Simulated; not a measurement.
# A free layer of NbSeS

An exercise on one series of results from a longer session: the logs are not shown, and one member is left open.

Program: an electronic-structure code. Level of theory: DFT PBE+D3(BJ), scalar-relativistic, plane waves, PAW. These are calculated values, not measurements.

**The starting structure**

Symmetry: P3m1, No. 156, trigonal system. The conventional cell has a = 3.377 Å, b = 3.377 Å, c = 32.000 Å, α = 90.00°, β = 90.00°, γ = 120.00°. Nb (site symmetry 3m) has 3 S at 2.46 Å and 3 Se at 2.61 Å as nearest neighbours. S (site symmetry 3m) has 3 Nb at 2.46 Å as nearest neighbours. Around Se (site symmetry 3m) lie 3 Nb at 2.61 Å.

Structure file:

```cif
data_structure
_symmetry_space_group_name_H-M 'P 1'
_symmetry_Int_Tables_number 1
_cell_length_a 3.3774
_cell_length_b 3.3774
_cell_length_c 32.0000
_cell_angle_alpha 90.000
_cell_angle_beta 90.000
_cell_angle_gamma 120.000
_cell_volume 316.11
loop_
_atom_site_label
_atom_site_type_symbol
_atom_site_fract_x
_atom_site_fract_y
_atom_site_fract_z
_atom_site_occupancy
Nb1 Nb 0.00000 0.00000 0.50237 1
S1 S 0.33333 0.66667 0.54948 1
Se1 Se 0.33333 0.66667 0.44815 1
```

The sheet was relaxed beforehand at this level: -10927.2566 eV a cell, work function 5.84 eV (top face), 5.60 eV (bottom face).

Set-up of the first run:

Input file input.yaml:

```yaml
crystal:
  lattice:
    - [3.4449163821, 0.0, 0.0]
    - [-1.722458191, 2.9833851008, 0.0]
    - [0.0, 0.0, 32.0]
  atoms:
    - { symbol: Nb, position: [0.0, 0.0, 0.5023659302] }
    - { symbol: S, position: [0.3333333333, 0.6666666667, 0.5494843918] }
    - { symbol: Se, position: [0.3333333333, 0.6666666667, 0.4481496779] }
  periodic: [true, true, false]
basis:
  ecutwfc: 420
kpoints:
  mp_grid: { grid: [15, 15, 1] }
  band_path:
    path:
      - [0, 0, 0]
      - [0.5, 0, 0]
      - [0.333333333333, 0.333333333333, 0]
      - [0, 0, 0]
    npoints: 8
hamiltonian:
  xc: pbe
  dispersion: d3bj
scf:
  occupations: { method: gaussian, width: 0.1 }
output:
  forces: true
  stress: true
  eigenvalues: true
relax:
  adjacent_minimum: "off"
  f_tol: 0.01
  max_steps: 40
```

Steps of the session up to this table: +2 % Biaxial strain; -2 % Biaxial strain; Biaxial strain: +4 %; -4 % Biaxial strain; +7 % Biaxial strain.

One of the session's tables, all rows but one given; the rest of the session is left out.

It belongs to the step «The sheet under biaxial strain». 

| strain (%) | energy (meV/cell) | thickness (Å) |
| --- | --- | --- |
| -4 | 143.5 | 3.340 |
| -2 | ? | ? |
| 0 | 0.0 | 3.243 |
| +2 | 32.3 | 3.199 |
| +4 | 124.9 | 3.157 |
| +7 | 359.4 | 3.096 |

Q: Estimate the row for strain (%) = -2 from the others.

Worked estimate for «energy (meV/cell)». A straight line through the neighbours (-4, 143.5) and (0, 0.0) gives 143.5 + (0.0 − 143.5) × (-2 + 4) / (0 + 4) = 71.8; a parabola fitted to 3 rows on both sides gives 37.1.

**Answer.** energy (meV/cell): 34.9; thickness (Å): 3.289. In «energy (meV/cell)» the line misses by +36.9 and the parabola by +2.2.

To keep in mind: Spin polarisation is off in the runs that give these values; a magnetic solution could lie lower. Warnings in the runs' records: stress scf threshold loose.

Time and hardware: 8 of the runs behind this (inputs of 3 atoms) took 68 s to 2.2 min of wall time each (median 1.7 min), on one thread (processor not recorded). For example: PBE+D3(BJ) single point, 1.7 min; PBE+D3(BJ) relaxation (5 runs), 87 s to 2.2 min each; PBE+D3(BJ) cell relaxation, 1.8 min. The times give a sense of scale, and aren't a controlled comparison. The program was a development build.
